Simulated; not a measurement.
All numbers below come from an electronic-structure code, DFT PBE, scalar-relativistic, plane waves, PAW. All cells share a 420 eV cutoff and Γ-centred k meshes spaced at most about 0.3 Å⁻¹ (about 0.25 or finer for metals, 2π included). No spin polarisation.

These are static total energies at zero pressure.

Two relaxed structures of La2LuN3:

A.

```yaml
crystal:
  lattice:
    - [3.55889, 0.00000, 0.00000]
    - [0.00000, 3.55889, 0.00000]
    - [0.00000, 0.00000, 10.14308]
  atoms:
    - { symbol: La, position: [0.50000, 0.50000, 0.24625] }
    - { symbol: La, position: [0.50000, 0.50000, 0.75375] }
    - { symbol: Lu, position: [0.00000, 0.00000, 0.00000] }
    - { symbol: N, position: [0.00000, 0.00000, 0.77671] }
    - { symbol: N, position: [0.00000, 0.00000, 0.22329] }
    - { symbol: N, position: [0.50000, 0.50000, 0.00000] }
```

B.

```yaml
crystal:
  lattice:
    - [3.61852, 0.00000, 0.00000]
    - [-1.80926, 3.13373, 0.00000]
    - [0.00000, 0.00000, 8.93793]
  atoms:
    - { symbol: La, position: [0.33333, 0.66667, 0.67607] }
    - { symbol: La, position: [0.66667, 0.33333, 0.32393] }
    - { symbol: Lu, position: [0.00000, 0.00000, 0.00000] }
    - { symbol: N, position: [0.00000, 0.00000, 0.50000] }
    - { symbol: N, position: [0.33333, 0.66667, 0.14900] }
    - { symbol: N, position: [0.66667, 0.33333, 0.85100] }
```

Question: Which would you expect to be lower, and how large is the difference?

Answer: B is lower, by 74 meV/atom. A has space group P4/mmm (No. 123), 21.4 Å³/atom and no gap on its mesh; B has La and Lu ordered on rock salt sites, space group P-3m1 (No. 164), 16.9 Å³/atom and a gap of 0.24 eV. Counting N atoms around La and Lu (those within 1.25 times the shortest such distance or 1.15 times the sum of covalent radii; a plus sign parts nearer from farther groups), A has La 5, Lu 2+4 and B has La 6, Lu 6. The denser one is the lower, and pressure would at first widen the difference. Both come from invented guesses.

Kohn–Sham gaps at this level usually fall short of measured ones. Cells relaxed within their symmetry can be saddle points.
